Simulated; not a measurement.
BeSe (h-MgO type) (no longer in that coordination), relaxed with r2SCAN: space group P6_3/mmc (No. 194), hexagonal; a = 3.668 Å, c = 7.408 Å in the conventional setting, 21.58 Å³ an atom. Around Be lie 3 Se at 2.12 Å; around Se lie 3 Be at 2.12 Å. One-shot G0W0@PBE in a PAW code on a 6×6×2 mesh (contour deformation, no spin-orbit coupling), from a PBE gap of 3.639 eV over the mesh points (the G0W0 gap is indirect on the mesh); the number N of bands summed and the screening cutoff rise together. The calculation is spin-unpolarised, and the structure need not be a phase that has been made.

```
  N  cutoff (eV)  1000/N  G0W0 gap (eV)
158           80   6.329          4.830
342          140   2.924          4.984
```

**Lay a straight line in 1000/N through these rows.** The slope is -0.0452 eV per unit of 1000/N and the intercept 5.116 eV.

**Predict the gap at N = 614 (210 eV).** 5.116 + (-0.0452) × 1.629 = 5.042 eV; the run gives 5.056 eV, +0.014 eV from the line.

**With that run's result added, what limit do the last two rows suggest?** Their slope is (5.056 − 4.984)/(1.629 − 2.924) = -0.0556, which meets 1/N = 0 at 5.15 eV, against 5.116 eV from the first line. The slope steepens, so 1/N isn't yet asymptotic and the true limit probably lies higher still; the k mesh isn't extrapolated.

Spin-orbit coupling is left out.

Time and hardware: 3 timed runs behind this (inputs of 4 atoms) needed 42 s to 15 min of wall time each, on 2 threads of Arm Neoverse V2. Launch command: `dft run input.yaml --threads 2 --pin off --max-ram 3686MiB --backend cpu --events-out ev --progress --plain --runs-dir out`. The hosts were shared with other jobs. The program was a development build.
